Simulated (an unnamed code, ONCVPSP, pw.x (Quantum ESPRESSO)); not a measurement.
**Equation-of-state test of one ONCV potential (H)**

hydrogen (H), optimised norm-conserving Vanderbilt (ONCV), made with ONCVPSP 4.0.1 (PBEsol, scalar-relativistic). Core none, reference 1s0.5 (charge +0.5). Waves: 1s: rc 1.40 bohr, ncon 4, nbas 8, qcut 11 1/bohr, 2 projectors, debl 3.2 Ha; p scattering state at 0.36 Ha: rc 1.40 bohr, ncon 4, nbas 8, qcut 6.5 1/bohr, 2 projectors, debl 3.2 Ha. Local part: polynomial inside 1.10 bohr (lpopt 3, dvloc0 2 Ha). Core correction: none.

Crystal test: bcc H in pw.x 7.5, no spin, 18³ k-points, Fermi–Dirac smearing 0.01 Ry, cutoffs 65/260 Ry. The reference is all-electron LAPW (unnamed code) with the same functional, mesh and smearing; V0 and B0 come from Birch–Murnaghan fits to the pressures at five volumes. Errors are pseudo minus all-electron; Δ is the rms difference of the E(V) curves that follow from these fits, minima aligned, over ±6 % about the mean V0. Mesh and smearing are coarse, so the numbers serve the comparison and aren't converged zero-temperature values; the lattice is a test structure that the element need not adopt.

| V (Å³/atom) | P all-electron (GPa) | P pseudo (GPa) |
| --- | --- | --- |
| 2.828 | 3.50 | 4.58 |
| 2.903 | 0.38 | 1.35 |
| 2.977 | -2.42 | -1.54 |
| 3.051 | -4.93 | -4.13 |
| 3.126 | -7.19 | -6.47 |

All-electron: a0 = 1.799 Å (V0 = 2.91 Å³/atom), B0 = 114.0 GPa.

Pseudopotential: mean pressure error (GPa): +0.89; a0 (Å): 1.804; a0 error (%): +0.28; B0 error (%): +0.6; Δ (meV/atom): 0.6.

Question: At the middle volume, how do free energy and pressure move when the wave cutoff is lowered (ecutrho kept at four times it)?

Answer:

```csv
cutoff (Ry),shift of F (meV/atom),shift of P (GPa)
29,+49.3,-5.26
39,+15.6,-2.33
52,+2.4,-0.53
```

The run at the middle volume (195 k-points, 4 iterations) took about 2.4 s on one core of a shared host (Intel(R) Xeon(R) Processor @ 2.60GHz, 24 threads, 31 GiB, load 11).
